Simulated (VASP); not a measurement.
A run of VASP 6.6.1 is set up as follows.

The input INCAR:

```
PREC = Accurate ; ENCUT = 700
EDIFF = 1E-6 ; ISMEAR = 1
SIGMA = 0.1 ; LREAL = F
LASPH = T ; NELM = 120
ALGO = Fast ; ISIF = 3
LWAVE = F ; LCHARG = F
GGA = PE ; IBRION = 2
NSW = 90 ; EDIFFG = -0.01
LATTICE_CONSTRAINTS = .FALSE. .FALSE. .TRUE. ; KPAR = 2
```

The input KPOINTS:

```
Automatic mesh
0
Gamma
  20 20 7
```

The input POSCAR:

```
Rh
1.0
    2.7081765100      0.0000000000      0.0000000000
   -1.3540882600      2.3453496800      0.0000000000
    0.0000000000      0.0000000000     11.0560803100
Rh
5
Direct
    0.0000000000      0.0000000000      0.0000000000
    0.3333330000      0.6666670000      0.2000000700
    0.6666670000      0.3333330000      0.4000001500
    0.0000000000      0.0000000000      0.6000002200
    0.3333330000      0.6666670000      0.8000002900
```

Potentials or basis: VASP PAW PBE potentials, release 64 (Rh_pv).

Run with:

```sh
$ cat potpaw_PBE.64/Rh_pv/POTCAR > POTCAR
$ mpirun -np 2 vasp_std > vasp.out
```

Q: Estimate the band gap on the k mesh.

A: None (metal or under the smearing width).

Stress tensor (GPa, compression positive):
```
0.54 0.00 0.00
0.00 0.54 0.00
0.00 0.00 0.08
```

Cost: the PBE cell relaxation behind this (5 atoms in its input) took 27 min of wall time on 2 MPI ranks of Intel Xeon Platinum 8259CL (Skylake/Cascade Lake). The host was shared with other jobs, which can slow a run.
